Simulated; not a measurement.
Level of theory: DFT PBE, scalar-relativistic, plane waves, PAW. Settings: cutoff 420 eV, Γ-centred meshes spaced at most about 0.3 Å⁻¹ (2π included), Gaussian smearing. No spin polarisation in the final relaxations.

These are static total energies at zero pressure. All come from trial cells, and lower structures may exist.

Question: These unrelaxed guesses for Ga₃BAs₄ are each relaxed within their symmetry. Order them by the energy at which they end, lowest first.
1.

```
CELL_PARAMETERS angstrom
3.82952 0.00000 0.00000
0.00000 3.82952 0.00000
0.00000 0.00000 10.83152
ATOMIC_POSITIONS crystal
Ga 0.00000 0.00000 0.75000
Ga 0.50000 0.50000 0.00000
Ga 0.00000 0.00000 0.25000
B 0.50000 0.50000 0.50000
As 0.50000 0.00000 0.12500
As 0.00000 0.50000 0.37500
As 0.50000 0.00000 0.62500
As 0.00000 0.50000 0.87500
```

2.

```
CELL_PARAMETERS angstrom
-2.70788 2.70788 5.41576
2.70788 -2.70788 5.41576
2.70788 2.70788 -5.41576
ATOMIC_POSITIONS crystal
Ga 0.00000 0.00000 0.00000
Ga 0.25000 0.75000 0.50000
Ga 0.75000 0.25000 0.50000
B 0.50000 0.50000 0.00000
As 0.62500 0.62500 0.50000
As 0.12500 0.12500 0.50000
As 0.87500 0.37500 0.00000
As 0.37500 0.87500 0.00000
```

Answer: 2 (ends in I-42m, 0 meV/atom), 1 (ends in P-4m2, 64 meV/atom).

Cells relaxed within their symmetry can be saddle points. Some candidate types were left out of the draw beforehand, so a known form may be missing.

Time and hardware: of two of the runs behind this (PBE cell relaxation; inputs of 8 atoms), the shorter took 7.3 min of wall time and the longer 13 min, on one thread of Intel Xeon at 2.5 GHz (Skylake/Cascade Lake). Launch command: `dft run input.yaml --threads 1 --pin off --max-ram 2560MiB --backend cpu --events-out ev --progress --plain --runs-dir out`. The hosts were shared, and the program was a development build.
